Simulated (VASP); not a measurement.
Write the native input for VASP 6.6.1 that does the following.

- Task: single point
- Functional: PBE
- Potentials or basis: VASP PAW PBE potentials, release 64 (Ce, O)
- Cutoff: 520 eV
- k mesh: 9 × 9 × 9
- Occupations: gaussian, width 0.05 eV
- Spin: collinear spin, random start
- Starting moments: [-0.43, 0.0] μB
- Further INCAR settings: ALGO = Normal; EDIFF = 1e-06; NBANDS = 20

The structure of CeO lies in POSCAR:

```
CeO
1.0
    1.2318552300      0.7112119500      3.9303922000
   -1.2318552300      0.7112119500      3.9303922000
    0.0000000000     -1.4224239000      3.9303922000
Ce O
1 1
Direct
    0.5000000000      0.5000000000      0.5000000000
    0.0000000000      0.0000000000      0.0000000000
```

The cell comes from a database or a generator and needn't be the stable form of this composition.

One way to write it, as run:

INCAR

```
SYSTEM = CeO
PREC = Accurate
ENCUT = 520
EDIFF = 1E-6
ISMEAR = 0
SIGMA = 0.05
LREAL = .FALSE.
LASPH = .TRUE.
NELM = 120
ALGO = Normal
ISIF = 2
LWAVE = .FALSE.
LCHARG = .TRUE.
ISPIN = 2
MAGMOM = -0.43 0
LORBIT = 11
LMAXMIX = 6
GGA = PE
LELF = .TRUE.
LVHAR = .TRUE.
NBANDS = 20
```

KPOINTS

```
Automatic mesh
0
G
  9 9 9
  0 0 0
```

Potentials or basis: VASP PAW PBE potentials, release 64 (Ce, O).

Command:

```sh
$ cat potpaw_PBE.64/Ce/POTCAR potpaw_PBE.64/O/POTCAR > POTCAR
$ mpirun -np 1 vasp_std > vasp.out
```

Results of the run:

```json
{
 "Pressure": "128.4 GPa",
 "Band gap on the k mesh": "none (metal or under the smearing width)",
 "Net moment": "0.00 μB per cell",
 "Valence electrons inside the program's atomic spheres": "Ce 11.62; O 5.00"
}
```

Caveat: the magnetic or orbital state may not be the lowest; the pressure on the cell as given is tens of GPa; spin-orbit coupling is left out, which moves the levels of the heavy elements; without U or exact exchange the f levels are misplaced, which can close gaps and shift moments and volumes.

It took 77 s on 1 thread of Intel(R) Xeon(R) Platinum 8559C (Emerald Rapids), on a shared host, peak memory 0.26 GiB.
